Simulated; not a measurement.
## Photoemission of C(111) with F

Aim: core-level components, unfolded bands and work function of C(111) with F.

Method: DFT, PBE, plane-wave PAW, default files, scalar-relativistic.

## 1. The structure

The cell holds 32 atoms: 4 F, 24 C and 4 H. Cell: a = 5.044 Å, b = 5.044 Å, c = 21.024 Å, α = 90.0°, β = 90.0°, γ = 60.0°. It derives from C. How the cell was made: terminated face; group: F; share of top atoms: 1; rest: H; oxygen in back bonds: 0; lower face: H. Regions: ad, 4 atoms (4 F); L1, 4 atoms (4 C); L2, 4 atoms (4 C); L3, 4 atoms (4 C); mid, 4 atoms (4 C); rest, 12 atoms (8 C and 4 H). Vacuum lies along c.

## 2. Relaxing the atoms

The cut or typed positions aren't at rest, and spectra shift with geometry, so the relaxation comes first. 12 atoms are held to stand for the bulk. A dipole correction cancels the field between unlike faces.

input.yaml reads:

```yaml
crystal:
  lattice:
    - [5.044499777, 0.0, 0.0]
    - [2.5222498885, 4.3686649563, 0.0]
    - [0.0, 0.0, 21.0236689229]
  atoms:
    - { symbol: F, position: [0.0, 0.0, 0.667041941] }
    - { symbol: F, position: [0.5, 0.0, 0.667041941] }
    - { symbol: F, position: [0.0, 0.5, 0.667041941] }
    - { symbol: F, position: [0.5, 0.5, 0.667041941] }
    - { symbol: C, position: [0.0, 0.0, 0.606158182] }
    - { symbol: C, position: [0.5, 0.0, 0.606158182] }
    - { symbol: C, position: [0.0, 0.5, 0.606158182] }
    - { symbol: C, position: [0.5, 0.5, 0.606158182] }
    - { symbol: C, position: [0.833333333, 0.333333333, 0.581669016] }
    - { symbol: C, position: [0.333333333, 0.333333333, 0.581669016] }
    - { symbol: C, position: [0.833333333, 0.833333333, 0.581669016] }
    - { symbol: C, position: [0.333333333, 0.833333333, 0.581669016] }
    - { symbol: C, position: [0.833333333, 0.333333333, 0.50820152] }
    - { symbol: C, position: [0.333333333, 0.333333333, 0.50820152] }
    - { symbol: C, position: [0.833333333, 0.833333333, 0.50820152] }
    - { symbol: C, position: [0.333333333, 0.833333333, 0.50820152] }
    - { symbol: C, position: [0.166666667, 0.166666667, 0.483712355] }
    - { symbol: C, position: [0.666666667, 0.166666667, 0.483712355] }
    - { symbol: C, position: [0.166666667, 0.666666667, 0.483712355] }
    - { symbol: C, position: [0.666666667, 0.666666667, 0.483712355] }
    - { symbol: C, position: [0.166666667, 0.166666667, 0.410244859] }
    - { symbol: C, position: [0.666666667, 0.166666667, 0.410244859] }
    - { symbol: C, position: [0.166666667, 0.666666667, 0.410244859] }
    - { symbol: C, position: [0.666666667, 0.666666667, 0.410244859] }
    - { symbol: C, position: [0.0, 0.0, 0.385755694] }
    - { symbol: C, position: [0.5, 0.0, 0.385755694] }
    - { symbol: C, position: [0.0, 0.5, 0.385755694] }
    - { symbol: C, position: [0.5, 0.5, 0.385755694] }
    - { symbol: H, position: [0.0, 0.0, 0.332958059] }
    - { symbol: H, position: [0.5, 0.0, 0.332958059] }
    - { symbol: H, position: [0.0, 0.5, 0.332958059] }
    - { symbol: H, position: [0.5, 0.5, 0.332958059] }
kpoints:
  mp_grid: { grid: [6, 6, 1] }
scf:
  occupations: { method: fermi_dirac, width: 0.02 }
  n_extra_bands: 23
hamiltonian:
  xc: pbe
  pseudopotentials: { kind: paw }
output:
  forces: true
  write_potential: true
  volumetric_format: []
efield:
  axis: 3
  dipole_correction: true
relax:
  f_tol: 0.03
  max_steps: 70
  constraints: [{ sites: [20, 21, 22, 23, 24, 25, 26, 27, 28, 29, 30, 31] }]
```

Launch:

```bash
$ dft run input.yaml --threads 4 --pin off --max-ram 11264MiB --backend cpu --events-out ev --progress --plain --runs-dir out
```

Numbers of over 12 decimals in the logs are rounded to 6 here.

Log:

```text
scf.n_extra_bands = 23 over 64 filled bands (N_el = 128.0): the run solves 87 bands
Engine: dft, aarch64-unknown-linux-gnu
Pseudopotentials: kind: paw
Pseudopotential: F, paw, valence charge 7, recommended cutoff 420 eV (normal), F.paw
Pseudopotential: C, paw, valence charge 4, recommended cutoff 420 eV (normal), C.paw
Pseudopotential: H, paw, valence charge 1, recommended cutoff 420 eV (normal), H.paw
Functional definition: PBE
  parameter kappa = 0.804
  parameter beta = 0.066725
  exchange = pbe_x(kappa = kappa, mu = beta*pi^2/3)
  correlation = pbe_c(beta = beta)
Crystal: 32 atoms, lattice volume = 463.314 Å³
Basis set: ecut = 420 eV, 9137 PW (Γ), exchange–correlation on 72×72×288 points (8 copies of the dense FFT grid, shifted against one another)
Bands: 87, of which v1, the nominal top of the filled ones, is band 64 counted from 1 (63 counted from 0)
Symmetry: 24 space group operations
Space group: P3m1 (ITA 156), of the structure as read, at distance tolerance 7.7e-5 Å
k-points: 7 of 36 (time reversal used)
Non-local potential: F, projectors of the file, l = 0: 2, l = 1: 2, l = 2: 1
Non-local potential: C, projectors of the file, l = 0: 2, l = 1: 2, l = 2: 1
Non-local potential: H, projectors of the file, l = 0: 2, l = 1: 1
PAW form: soft (Blöchl's): semilocal exchange-correlation on the pseudo side does not see the compensation charge
PAW one-centre angular grid: F, 110 points (default); XC on 64 Gauss nodes
PAW one-centre angular grid: C, 110 points (default); XC on 64 Gauss nodes
PAW one-centre angular grid: H, 110 points (default); XC on 64 Gauss nodes
Initial density: superposition of atomic densities (neutral atoms: chi_scale 0, normalization atom), corrected by the library's trained network
Initial wavefunctions: pseudopotential atomic-orbital guess
Functional: x = pbe(κ = 0.804, μ = 0.219515), c = pbe(β = 0.066725)
SCF iter   1: F=—  HF=-9313.065157 eV  |F-HF|=—  |Δ(HF+E_count)|=         —  Δρ=5.42e-3  dr2=7.21e-1  ethr=1.77e-3  p=-0.040 e·Å  D=-1.57e-2 V/Å  ΔV_dip=0.33 eV  dr2_dipole=4.70e-1  V_vac-E_F(+/−)=3.44/3.12 eV  ⟨swp⟩=16.3  Hψ=4644  notcnv=0  defer=28
efield: sawtooth ramp at fractional position 0.9500 (placed from the atoms, in the widest stretch of the axis that holds none; the zero of the levels goes with the place), width 0.1000; the density the first Hamiltonian is built on has a dipole p = -0.040 e·Å; the dipole correction subtracts the counter field D = -1.57e-2 V/Å, which shifts the + side's vacuum level by +0.33 eV against the − side's; the planar-averaged density in the ramp window peaks in size at 1.3e-4 e/Å³
preconditioner: auto → Resta (q_TF=auto, 2.202 Å⁻¹)  ε∞=2.4  [insulator: Δε(μ)=3.538 eV  Ē_g=16.671 eV  σ=0.020 eV  W_gap=1.00  n_scr=80 (ndim 8)  ℏωp=19.5 eV  f_vac=0.564  D(μ)=0.00/eV (n_scr^D=0)  ε∞_Penn≈2.4  vacuum switching on, ρ_ref=2.0e-2 e/Å³]
SCF iter   2: F=—  HF=-9312.870006 eV  |F-HF|=—  |Δ(HF+E_count)|=   1.95e-1  Δρ=4.42e-3  dr2=8.58e-2  ethr=5.63e-4  p=-0.408 e·Å  D=-1.59e-1 V/Å  ΔV_dip=3.35 eV  dr2_dipole=7.76e-3  V_vac-E_F(+/−)=5.51/2.17 eV  ⟨swp⟩=4.6  Hψ=1087  notcnv=0  defer=116
SCF iter   3: F=—  HF=-9312.857104 eV  |F-HF|=—  |Δ(HF+E_count)|=   1.29e-2  Δρ=1.76e-3  dr2=8.43e-3  ethr=6.71e-5  p=-0.383 e·Å  D=-1.50e-1 V/Å  ΔV_dip=3.15 eV  dr2_dipole=6.99e-4  V_vac-E_F(+/−)=5.38/2.24 eV  ⟨swp⟩=3.6  Hψ=959  notcnv=0  defer=116
SCF iter   4: F=—  HF=-9312.859692 eV  |F-HF|=—  |Δ(HF+E_count)|=   2.59e-3  Δρ=3.83e-4  dr2=8.83e-4  ethr=6.59e-6  p=-0.429 e·Å  D=-1.67e-1 V/Å  ΔV_dip=3.52 eV  dr2_dipole=1.60e-4  V_vac-E_F(+/−)=5.60/2.08 eV  ⟨swp⟩=4.7  Hψ=1138  notcnv=0  defer=116
SCF iter   5: F=—  HF=-9312.859554 eV  |F-HF|=—  |Δ(HF+E_count)|=   1.38e-4  Δρ=1.68e-4  dr2=7.57e-5  ethr=6.90e-7  p=-0.437 e·Å  D=-1.71e-1 V/Å  ΔV_dip=3.59 eV  dr2_dipole=7.07e-6  V_vac-E_F(+/−)=5.63/2.04 eV  ⟨swp⟩=4.3  Hψ=1109  notcnv=0  defer=116
SCF iter   6: F=-9312.859557 eV  HF=-9312.859559 eV  |F-HF|=2.40e-6  |Δ(HF+E_count)|=   4.70e-6  Δρ=3.40e-5  dr2=7.10e-6  ethr=1.76e-8  p=-0.439 e·Å  D=-1.71e-1 V/Å  ΔV_dip=3.60 eV  dr2_dipole=3.41e-7  V_vac-E_F(+/−)=5.64/2.04 eV  ⟨swp⟩=13.3  Hψ=6462  notcnv=0
SCF 1 converged in 6 iterations: F = -9312.859557 eV  dr2 = 7.10e-6
  greatest PAW one-centre occupation: 0.935 electrons in one spin orbital (limit 2), on the F atom at site 3 (counted from 0), in its partial waves of l = 0
relax step   1: F+E_penalty+E_count = -9312.85955660 eV  Δ(F+E_penalty+E_count) = +0.000e0 eV  max|allowed force component| = 4.490e0 eV/Å  Δτ_max = 0.0000 Å  (6 SCF iters, dr2 threshold 2.25e-5 eV, accepted)
Initial density: handed on by an earlier stage of this run
Initial wavefunctions: those handed on with the density
iter 1 solved again at ethr=1.71e-4 eV; its pass at ethr=3.10e-3 eV (dr2=2.18e-1 eV) is discarded
SCF iter   1: F=—  HF=-9313.503861 eV  |F-HF|=—  |Δ(HF+E_count)|=         —  Δρ=1.39e-2  dr2=2.21e-1  ethr=1.71e-4  p=-0.439 e·Å  D=-1.71e-1 V/Å  ΔV_dip=3.60 eV  dr2_dipole=1.41e-2  V_vac-E_F(+/−)=5.65/2.04 eV  ⟨swp⟩=2.0  Hψ=2190  notcnv=0  defer=113
efield: sawtooth ramp at fractional position 0.9500 (handed on by an earlier solve), width 0.1000; the density the first Hamiltonian is built on has a dipole p = -0.439 e·Å; the dipole correction subtracts the counter field D = -1.71e-1 V/Å, which shifts the + side's vacuum level by +3.60 eV against the − side's; the planar-averaged density in the ramp window peaks in size at 6.5e-6 e/Å³
preconditioner: auto → Resta (q_TF=auto, 2.202 Å⁻¹)  ε∞=2.5  [insulator: Δε(μ)=2.502 eV  Ē_g=16.141 eV  σ=0.020 eV  W_gap=1.00  n_scr=80 (ndim 8)  ℏωp=19.5 eV  f_vac=0.563  D(μ)=0.00/eV (n_scr^D=0)  ε∞_Penn≈2.5  vacuum switching on, ρ_ref=1.9e-2 e/Å³]
SCF iter   2: F=—  HF=-9313.451593 eV  |F-HF|=—  |Δ(HF+E_count)|=   5.23e-2  Δρ=6.05e-3  dr2=2.84e-2  ethr=1.71e-4  p=-0.495 e·Å  D=-1.93e-1 V/Å  ΔV_dip=4.07 eV  dr2_dipole=3.87e-4  V_vac-E_F(+/−)=6.06/1.99 eV  ⟨swp⟩=3.6  Hψ=1019  notcnv=0  defer=113
SCF iter   3: F=—  HF=-9313.451888 eV  |F-HF|=—  |Δ(HF+E_count)|=   2.96e-4  Δρ=1.07e-3  dr2=1.23e-3  ethr=2.22e-5  p=-0.505 e·Å  D=-1.97e-1 V/Å  ΔV_dip=4.15 eV  dr2_dipole=6.51e-5  V_vac-E_F(+/−)=6.16/2.01 eV  ⟨swp⟩=3.9  Hψ=1166  notcnv=0  defer=113
SCF iter   4: F=—  HF=-9313.452128 eV  |F-HF|=—  |Δ(HF+E_count)|=   2.40e-4  Δρ=3.84e-4  dr2=1.34e-4  ethr=9.58e-7  p=-0.509 e·Å  D=-1.99e-1 V/Å  ΔV_dip=4.18 eV  dr2_dipole=1.40e-5  V_vac-E_F(+/−)=6.18/2.00 eV  ⟨swp⟩=3.3  Hψ=1210  notcnv=0  defer=113
[...]
SCF iter   3: F=—  HF=-9313.582451 eV  |F-HF|=—  |Δ(HF+E_count)|=   6.41e-5  Δρ=5.03e-4  dr2=2.30e-4  ethr=1.01e-6  p=-0.566 e·Å  D=-2.21e-1 V/Å  ΔV_dip=4.65 eV  dr2_dipole=9.77e-6  V_vac-E_F(+/−)=6.67/2.02 eV  ⟨swp⟩=2.1  Hψ=913  notcnv=0  defer=117
SCF iter   4: F=—  HF=-9313.582497 eV  |F-HF|=—  |Δ(HF+E_count)|=   4.62e-5  Δρ=8.25e-5  dr2=1.12e-5  ethr=1.80e-7  p=-0.565 e·Å  D=-2.20e-1 V/Å  ΔV_dip=4.64 eV  dr2_dipole=7.22e-7  V_vac-E_F(+/−)=6.66/2.03 eV  ⟨swp⟩=2.0  Hψ=959  notcnv=0  defer=117
SCF iter   5: F=—  HF=-9313.582578 eV  |F-HF|=—  |Δ(HF+E_count)|=   8.15e-5  Δρ=1.85e-5  dr2=2.70e-6  ethr=8.74e-9  p=-0.565 e·Å  D=-2.21e-1 V/Å  ΔV_dip=4.64 eV  dr2_dipole=7.16e-7  V_vac-E_F(+/−)=6.67/2.03 eV  ⟨swp⟩=3.0  Hψ=1001  notcnv=0  defer=117
SCF iter   6: F=-9313.582578 eV  HF=-9313.582578 eV  |F-HF|=1.55e-8  |Δ(HF+E_count)|=   5.01e-7  Δρ=4.42e-6  dr2=3.83e-8  ethr=7.81e-11  p=-0.565 e·Å  D=-2.21e-1 V/Å  ΔV_dip=4.64 eV  dr2_dipole=1.23e-10  V_vac-E_F(+/−)=6.66/2.03 eV  ⟨swp⟩=9.9  Hψ=5274  notcnv=0
SCF 5 converged in 6 iterations: F = -9313.582578 eV  dr2 = 3.83e-8
relax step   5: F+E_penalty+E_count = -9313.58257799 eV  Δ(F+E_penalty+E_count) = -8.340e-3 eV  max|allowed force component| = 1.239e-2 eV/Å  Δτ_max = 0.0060 Å  (6 SCF iters, accepted)
NSCF: frozen V_eff on 7 k-points
the band table was solved once a step of the walk had ended and its energy, with any forces and stress, was formed, with the checks that follow a solve (4470 applications of the Hamiltonian). They found nothing against the state; the energy, forces and stress were not computed again (output.eigenvalues in the input reference)
WARN: The output density's exchange-correlation potential varies sharply where the density is thin. Do not read a vacuum level from v_tot or v_xc, or from such a field of the output density. On a cell that repeats whose density bears no net charge and no dipole along the vacuum's axis use v_es (v_loc + v_h of the components); under efield.dipole_correction with no amplitude use v_es + v_field, which holds any externa [...]
SCF converged after 6 iterations
Free energy (F): -9313.582578 eV
Harris-Foulkes:  -9313.582578 eV  (|F-HF|=1.55e-8)
Internal energy: -9313.582578 eV  (E = F + TS)
E sigma→0 (E₀):  -9313.582578 eV
Fermi energy:    2.086243 eV
Dipole field:    D = -0.220552 V/Å  (p = -0.564708 e·Å, saw-weighted, corrected)
Work function:   Φ+ = 6.6633 eV   Φ− = 2.0267 eV
Levels:          The Fermi level and band energies are counted from a zero that moves with the ramp; work functions are not
--- Per-component energies (eV) ---
  E_band       = -1049.238491
  E_kinetic    = 3087.525145
  E_local      = -96185.856435  (includes V_loc(G=0)·N_el)
  E_nonlocal   = 940.255420
  E_hartree    = 46708.846536
  E_xc         = -1519.397580
  E_vxc        = -1900.396653  (∫ρ·V_xc dr)
  E_paw        = -3184.883908  (= ΣΔE_a)
  E_vpaw       = -425.951008  (= ΣTr[D̂ρ^β])
  E_aug_tail   = 0.002974  (compensation charges beyond the density's cutoff)
  E_efield     = 0.062274  (sawtooth field / dipole correction)
  E_vefield    = 17.502569  (∫n·V_field dr)
  E_ewald      = 40839.862997
  E_smearing   = -0.000000  (= −TS)
  E_closure    = -0.000000  (closes the sum)
  Σ components = -9313.582578   (vs F -9313.582578, Δ=0.00e0)
--- Forces (eV/Å), atoms counted from 1 ---
  atom   1  F      0.00000000     0.00000000    -0.00312167
  atom   2  F      0.00000000     0.00000000    -0.00312167
  atom   3  F      0.00000000     0.00000000    -0.00312167
  atom   4  F      0.00000000     0.00000000    -0.00312167
  atom   5  C     -0.00000000    -0.00000000     0.00477371
  atom   6  C     -0.00000000    -0.00000000     0.00477371
  atom   7  C     -0.00000000    -0.00000000     0.00477371
  atom   8  C      0.00000000    -0.00000000     0.00477371
  atom   9  C      0.00000000     0.00000000    -0.00442804
  atom  10  C      0.00000000     0.00000000    -0.00442804
  atom  11  C      0.00000000     0.00000000    -0.00442804
  atom  12  C      0.00000000     0.00000000    -0.00442804
  atom  13  C     -0.00000000    -0.00000000     0.01239039
  atom  14  C     -0.00000000    -0.00000000     0.01239039
  atom  15  C     -0.00000000    -0.00000000     0.01239039
  atom  16  C      0.00000000    -0.00000000     0.01239039
  atom  17  C     -0.00000000     0.00000000    -0.00701749
  atom  18  C      0.00000000     0.00000000    -0.00701749
  atom  19  C      0.00000000     0.00000000    -0.00701749
  atom  20  C      0.00000000     0.00000000    -0.00701749
  atom  21  C     -0.00000000    -0.00000000    -0.88693205
  atom  22  C     -0.00000000    -0.00000000    -0.88693205
  atom  23  C     -0.00000000    -0.00000000    -0.88693205
  atom  24  C     -0.00000000    -0.00000000    -0.88693205
  atom  25  C      0.00000000     0.00000000     0.76634463
  atom  26  C      0.00000000     0.00000000     0.76634463
  atom  27  C      0.00000000     0.00000000     0.76634463
  atom  28  C      0.00000000     0.00000000     0.76634463
  atom  29  H      0.00000000    -0.00000000     0.11813035
  atom  30  H      0.00000000    -0.00000000     0.11813035
  atom  31  H      0.00000000    -0.00000000     0.11813035
  atom  32  H      0.00000000    -0.00000000     0.11813035
  max |Σ_I F_I| component: 5.59e-4 eV/Å
--- Band table (eV; the first three rows and the last of 7) ---
  k-point 0: bands = [... 60 lower, -0.1476, -0.1476, 0.8488, 0.8488, 3.3098, 5.1121, 5.9920, 5.9920, ... 19 higher]
  k-point 1: bands = [... 60 lower, -0.7886, -0.4048, 0.2554, 0.6370, 3.4834, 5.3257, 5.7681, 6.2489, ... 19 higher]
  k-point 2: bands = [... 60 lower, -1.0134, -0.8470, -0.7489, 0.1396, 3.9776, 5.4685, 5.8913, 6.1745, ... 19 higher]
  k-point 6: bands = [... 60 lower, -1.7922, -0.9483, -0.9483, -0.9483, 5.2667, 5.2667, 5.2667, 7.2439, ... 19 higher]
--- Relaxed structure (5 steps of the walk, 4 accepted, 0 SCFs on fresh bases) ---
  F+E_penalty+E_count = -9313.58257799 eV   max|allowed force component| = 1.239e-2 eV/Å
  atoms:
    - { symbol: F, position: [6.539692455098973e-19, 0, 0.671282] }
    - { symbol: F, position: [0.5, 0, 0.671282] }
    - { symbol: F, position: [0.0, 0.5, 0.671282] }
    - { symbol: F, position: [0.5, 0.5, 0.671282] }
    - { symbol: C, position: [0, 0, 0.606137] }
    - { symbol: C, position: [0.5, 0, 0.606137] }
    - { symbol: C, position: [0.0, 0.5, 0.606137] }
    - { symbol: C, position: [0.5, 0.5, 0.606137] }
    - { symbol: C, position: [0.833333, 0.333333, 0.582079] }
    - { symbol: C, position: [0.333333, 0.333333, 0.582079] }
    - { symbol: C, position: [0.833333, 0.833333, 0.582079] }
    - { symbol: C, position: [0.333333, 0.833333, 0.582079] }
    - { symbol: C, position: [0.833333, 0.333333, 0.508274] }
    - { symbol: C, position: [0.333333, 0.333333, 0.508274] }
    - { symbol: C, position: [0.833333, 0.833333, 0.508274] }
    - { symbol: C, position: [0.333333, 0.833333, 0.508274] }
    - { symbol: C, position: [0.166667, 0.166667, 0.483767] }
    - { symbol: C, position: [0.666667, 0.166667, 0.483767] }
    - { symbol: C, position: [0.166667, 0.666667, 0.483767] }
    - { symbol: C, position: [0.666667, 0.666667, 0.483767] }
    - { symbol: C, position: [0.166667, 0.166667, 0.410245] }
    - { symbol: C, position: [0.666667, 0.166667, 0.410245] }
    - { symbol: C, position: [0.166667, 0.666667, 0.410245] }
    - { symbol: C, position: [0.666667, 0.666667, 0.410245] }
    - { symbol: C, position: [0.0, 0.0, 0.385756] }
    - { symbol: C, position: [0.5, 0.0, 0.385756] }
    - { symbol: C, position: [0.0, 0.5, 0.385756] }
    - { symbol: C, position: [0.5, 0.5, 0.385756] }
    - { symbol: H, position: [0.0, 0.0, 0.332958] }
    - { symbol: H, position: [0.5, 0.0, 0.332958] }
    - { symbol: H, position: [0.0, 0.5, 0.332958] }
    - { symbol: H, position: [0.5, 0.5, 0.332958] }
```

Wall time 35 s (4 threads of Arm Neoverse V1, shared host); peak memory 1.1 GiB.

The steps of the relaxation:

| step | energy less that of the first step (eV) | largest force component (eV/Å) |
| --- | --- | --- |
| 1 | 0.0000 | 4.4901 |
| 2 | -0.5926 | 1.8417 |
| 3 | -0.7147 | 0.4521 |
| 4 | -0.6998 | 0.6604 |
| 5 | -0.7230 | 0.0124 |

Relaxation step 4 was tried and not accepted.

The run keeps the 24 symmetry operations that it works with, so distortions that break them were not tested.

The atoms that moved most (Å):

| atom | dx | dy | dz | length |
| --- | --- | --- | --- | --- |
| F1 | 0.000 | 0.000 | 0.089 | 0.089 |
| F2 | 0.000 | 0.000 | 0.089 | 0.089 |
| F3 | 0.000 | 0.000 | 0.089 | 0.089 |
| F4 | 0.000 | 0.000 | 0.089 | 0.089 |
| C12 | 0.000 | 0.000 | 0.009 | 0.009 |
| C11 | 0.000 | 0.000 | 0.009 | 0.009 |
| C10 | 0.000 | 0.000 | 0.009 | 0.009 |
| C9 | 0.000 | 0.000 | 0.009 | 0.009 |

Numbers from this step:

```yaml
free_energy: -9313.5826 eV
fermi_energy: 2.086 eV
symmetry_operations: 24
gap_on_the_k_mesh: 2.461 eV
ionisation_potential_upper_face: 7.901 eV
upper_vacuum_level_less_the_lowest_empty_level_kohn_sham_affinity: 5.440 eV
ionisation_potential_lower_face: 3.264 eV
```

The relaxation ends 23 meV an atom lower, with a largest force component of 0.012 eV/Å on the free atoms.

(Part 1 of 3 ends here.)

[Logs are printed without paths, hosts, clocks, repeated set-up lines and the standing remarks that a program may print on its own settings, such as how far it seeks lower states.]

[Hosts, paths, dates, database ids (printed as entryN), source tags and the programs' standing remarks are cut or masked in the printed files.]

[Maps of the electrostatic potential energy from the program leave out the sawtooth potential of an applied field or a dipole correction, so their vacuum need not be flat; work functions include it.]
